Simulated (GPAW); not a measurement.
Runs of GPAW 26.7.0 on ZrC. The structure is cubic, space group F-43m (No. 216). The conventional cell has a = 5.091 Å, b = 5.091 Å, c = 5.091 Å, α = 90.00°, β = 90.00°, γ = 90.00°. Zr (site symmetry -43m) has 4 C at 2.20 Å as nearest neighbours. C (site symmetry -43m) has 4 Zr at 2.20 Å as nearest neighbours. The cell was built by a generator and needn't be a form met in nature.

| level | potentials or basis | eigensolver | gap on the mesh (eV) | pressure (GPa) | relaxed volume (Å³/atom) |
| --- | --- | --- | --- | --- | --- |
| LDA | the program's PAW data sets (release 1.2.1) made for this functional, pw | - | 0.49 | 0.0 | 15.60 |
| RPBE | the program's PAW data sets (release 1.2.1) made for this functional, pw | - | (b) | 0.0 | 16.73 |
| BLYP | PAW data sets generated in the run's folder for this functional, pw | davidson | 0.63 | 0.0 | (a) |
| AM05 | PAW data sets generated in the run's folder for this functional, pw | - | (d) | 0.1 | 15.95 |
| SCAN | GPAW PAW data sets (gpaw-data 1.2.1), pw | - | 0.73 | 0.0 | 16.29 |
| revPBE | the program's PAW data sets (release 1.2.1) made for this functional, pw | - | 0.52 | 0.0 | 16.64 |
| PW91 | PAW data sets generated in the run's folder for this functional, pw | - | 0.52 | 0.0 | 16.36 |
| r2SCAN | GPAW PAW data sets (gpaw-data 1.2.1), pw | - | (c) | 0.0 | 16.38 |

Alike in all rows: task relaxation of cell and atoms; no spin polarisation; cell relaxed; k mesh 8 × 8 × 8; cutoff (eV) 800; smearing fermi-dirac 0.05 eV.

Problem. Estimate the missing entries.

Solution. (a) 16.85; (b) 0.53; (c) 0.72; (d) 0.47.

Caveats: the real-space grid changes only in steps as the cell moves; the PAW data sets were made with another functional, which shifts forces and pressure a little (some runs).

A k mesh can miss the band edges, and the runs leave out spin-orbit coupling on Zr.

Runs at the PBE level aren't shown here.

Cost: 8 timed runs behind this (inputs of 2 atoms) took 45 s to 3.7 min of wall time each (median 49 s), on one thread of Arm Neoverse V1. For example: BLYP cell relaxation, 45 s; revPBE cell relaxation, 45 s; PW91 cell relaxation, 47 s; AM05 cell relaxation, 51 s; r2SCAN cell relaxation, 3.4 min; SCAN cell relaxation, 3.7 min. Each time covers all that its run computed. The hosts were shared, so the times are rough.
